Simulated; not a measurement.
Level of theory: DFT PBE, scalar-relativistic, plane waves, PAW. All cells share a 420 eV cutoff and Γ-centred k meshes spaced at most about 0.3 Å⁻¹ (about 0.25 or finer for metals, 2π included). No spin polarisation.

Each guess is relaxed in cell and atoms at zero pressure, on a coarse mesh first where it starts far from rest and then on a converged one. The steps can't lower the symmetry of the start, but it can rise. Energies are static (0 K, no zero-point motion).

Two unrelaxed guesses for PtSeS₃:

A.

```yaml
crystal:
  lattice:
    - [3.51981, 2.03217, 2.89765]
    - [-3.51981, 2.03217, 2.89765]
    - [0.00000, -4.06433, 2.89765]
  atoms:
    - { symbol: Pt, position: [0.00000, 0.00000, 0.00000] }
    - { symbol: Se, position: [0.50000, 0.50000, 0.50000] }
    - { symbol: S, position: [0.50000, 0.01860, 0.98140] }
    - { symbol: S, position: [0.01860, 0.98140, 0.50000] }
    - { symbol: S, position: [0.98140, 0.50000, 0.01860] }
```

B.

```yaml
crystal:
  lattice:
    - [0.00000, 4.71662, 4.71662]
    - [4.71662, 0.00000, 4.71662]
    - [4.71662, 4.71662, 0.00000]
  atoms:
    - { symbol: Pt, position: [0.50000, 0.50000, 0.50000] }
    - { symbol: Pt, position: [0.00000, 0.00000, 0.00000] }
    - { symbol: Se, position: [0.75000, 0.75000, 0.75000] }
    - { symbol: Se, position: [0.25000, 0.25000, 0.25000] }
    - { symbol: S, position: [0.74370, 0.74370, 0.25630] }
    - { symbol: S, position: [0.25630, 0.25630, 0.74370] }
    - { symbol: S, position: [0.25630, 0.74370, 0.74370] }
    - { symbol: S, position: [0.74370, 0.25630, 0.25630] }
    - { symbol: S, position: [0.74370, 0.25630, 0.74370] }
    - { symbol: S, position: [0.25630, 0.74370, 0.25630] }
```

Task: Do they relax into the same structure? If not, which is lower?

Result: No. A ends lower, by 0.36 eV/atom. A: R32 at 24.9 Å³/atom → R32 at 20.6 Å³/atom; B: Fm-3m at 21.0 Å³/atom → Pm-3m (cubic perovskite type) at 20.6 Å³/atom. Counting S atoms around Pt and Se (those within 1.25 times the shortest such distance or 1.15 times the sum of covalent radii; the shortest distance is added where it is long for a bond), the end of A has Pt 6, Se 3 and the end of B has Pt 6, Se 12 from 3.3 Å. End of A. Conventional cell: a = 6.051 Å, c = 9.741 Å. Around Pt lie 6 S at 2.47 Å; around Se lie 3 S at 2.39 Å; around S lie 1 Se at 2.39 Å and 2 Pt at 2.47 Å. End of B. Conventional cell: a = 4.690 Å. Pt has 6 S at 2.35 Å; Se is surrounded by 12 S at 3.32 Å (long contacts); S is surrounded by 2 Pt at 2.35 Å, 4 Se at 3.32 Å and 8 S at 3.32 Å.

Ends held by symmetry can be saddle points. Neither end is the lowest form computed: that has space group P4mm (No. 99) and lies 86 meV/atom below the better end. Even the lowest of the cells shown lies +0.35 eV/atom against the elements. Spin–orbit coupling, which can matter for Pt, is left out. Some types were kept out of the candidates beforehand, so the set may lack a known form.
